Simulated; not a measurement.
Notes on BI3

```yaml
crystal:
  lattice:
    - [3.52392, 6.10360, 0.00000]
    - [-3.52392, 6.10360, 0.00000]
    - [0.00000, 0.00000, 7.59265]
  atoms:
    - { symbol: I, position: [0.04550, 0.33080, 0.25000] }
    - { symbol: I, position: [0.66920, 0.37630, 0.75000] }
    - { symbol: I, position: [0.62370, 0.04550, 0.25000] }
    - { symbol: I, position: [0.95450, 0.66920, 0.75000] }
    - { symbol: I, position: [0.33080, 0.62370, 0.25000] }
    - { symbol: I, position: [0.37630, 0.95450, 0.75000] }
    - { symbol: B, position: [0.33330, 0.33340, 0.25000] }
    - { symbol: B, position: [0.66660, 0.66670, 0.75000] }
```

Method: PBE, no spin polarisation; PAW, plane waves to 420 eV, 4×4×4 Γ-centred mesh, gaussian occupations (width 0.0108 eV), atoms fixed.

Question: Metal or insulator? Give the gap.

Answer: The gap is 2.57 eV, indirect (the least direct gap found is 2.91 eV). A semilocal functional usually gives too small a gap.

Question: What does the stress say?

Answer: The pressure is 4.1 GPa (compression positive), so with the atoms held at these fractions the cell would first expand; the forces are large, so a full relaxation may end otherwise. The principal stresses 0.6, 5.8, 5.8 GPa differ, so its shape would change too.

Question: Which orbitals make up the band edges?

Answer: Within 0.7 eV of the edges, the states project mainly on I p (99 %) below the gap and on B p (58 %) and I p (35 %) above it.

Question: Which atom feels the largest force, and which way?

Answer: The largest is on I5 (and as large on other atoms): 1.76 eV/Å, components (-0.93, 1.50, 0.00). It makes 179° with the line to a nearest neighbour, B7 at 2.04 Å, pointing away from it.

Question: Which element gives electrons and which takes them?

Answer: Bader charges in e: B +0.57, I -0.19. In the mean B gives up most and I takes most.

Question: Is it stable against the elements?

Answer: 0.01 eV an atom against the elements' usual phases (free molecules for gases, crystals otherwise, with no correction for O₂ or N₂), too near zero to call. Relaxing would lower it.

Origin: a known structure type with other elements, at an estimated volume, so it need not be a known compound. Caveats: no spin-orbit coupling, which can shift this gap by tenths of an eV; atoms or cell far from equilibrium.

The run behind this (8 atoms in its input) took 3.4 min of wall time on one thread (processor not recorded). The program was a development build.
